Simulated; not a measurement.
# Calculated electric field gradients for CsMgPH12O10

The cell is a measured structure from the Crystallography Open Database (COD), its atoms then relaxed with PBE in this cell.

```cif
data_CsMgPH12O10
_symmetry_space_group_name_H-M 'F-43m'
_symmetry_Int_Tables_number 216
_cell_length_a 10.0308
_cell_length_b 10.0308
_cell_length_c 10.0308
_cell_angle_alpha 90.000
_cell_angle_beta 90.000
_cell_angle_gamma 90.000
loop_
_atom_site_label
_atom_site_type_symbol
_atom_site_symmetry_multiplicity
_atom_site_Wyckoff_symbol
_atom_site_fract_x
_atom_site_fract_y
_atom_site_fract_z
Cs Cs 4 c 0.7500 0.2500 0.7500
Mg Mg 4 a 0.0000 0.0000 0.0000
H H 48 h 0.2632 0.4416 0.5584
P P 4 d 0.2500 0.7500 0.2500
O16 O 24 f 0.2072 0.5000 0.5000
O22 O 16 e 0.3398 0.6602 0.3398
```

One atom of each set is listed; the run and its k-mesh use a cell of 25 atoms with edges of 7.09, 7.09, 7.09 Å.

Computed with an electronic-structure code: DFT, PBE, plane waves and PAW, scalar-relativistic, 420 eV cutoff, Γ-centred 4×4×4 k-points, fixed occupations.

Conventions: |V_zz| ≥ |V_yy| ≥ |V_xx|, η = (V_xx − V_yy)/V_zz, C_Q = eQV_zz/h.

¹³³Cs: I = 7/2, Q = -3.430 mb; Mg-25: I = 5/2, Q = 199.4 mb; 2H: I = 1, Q = 2.858 mb; O-17: I = 5/2, Q = -25.58 mb. Nuclear quadrupole moments: year-2017 set (Pyykkö).

```json
{"site": "Cs", "atoms": "1", "first shell": "12 O at 3.57 Å", "V_zz (10²¹ V/m²)": "0.00", "η": "–", "C_Q (MHz)": "0"}
{"site": "Mg", "atoms": "1", "first shell": "6 O at 2.08 Å", "V_zz (10²¹ V/m²)": "0.00", "η": "–", "C_Q (MHz)": "0"}
{"site": "H", "atoms": "12", "first shell": "1 O at 1.00 Å; also 1 O at 1.64 Å", "V_zz (10²¹ V/m²)": "2.79", "η": "0.15", "C_Q (MHz)": "0.193"}
{"site": "P", "atoms": "1", "first shell": "4 O at 1.56 Å", "V_zz (10²¹ V/m²)": "0.00", "η": "–", "C_Q (MHz)": "–"}
{"site": "O16", "atoms": "6", "first shell": "2 H at 1.00 Å, 1 Mg at 2.08 Å", "V_zz (10²¹ V/m²)": "-12.31", "η": "0.80", "C_Q (MHz)": "7.61"}
{"site": "O22", "atoms": "4", "first shell": "1 P at 1.56 Å; also 3 H at 1.64 Å", "V_zz (10²¹ V/m²)": "8.75", "η": "0.00", "C_Q (MHz)": "-5.41"}
```

An axis of threefold or higher order runs through O22, so V_zz lies along it and η is zero. Cs, Mg and P sit on a cubic site, where every gradient vanishes. At H V_zz points along its bond to O (within 1°).

P has no stable isotope with a ground-state quadrupole moment in the table, so no C_Q is given.

The lattice is static: at room temperature water may turn and average the couplings of its hydrogen.

The run behind this (25 atoms in its input) needed 4.9 min (wall time) on one thread of Arm Neoverse V1. The command was `dft run input.yaml --threads 1 --pin off --max-ram 3072MiB --backend cpu --events-out ev --progress --plain --runs-dir out`. The host was shared, and the program was a development build.
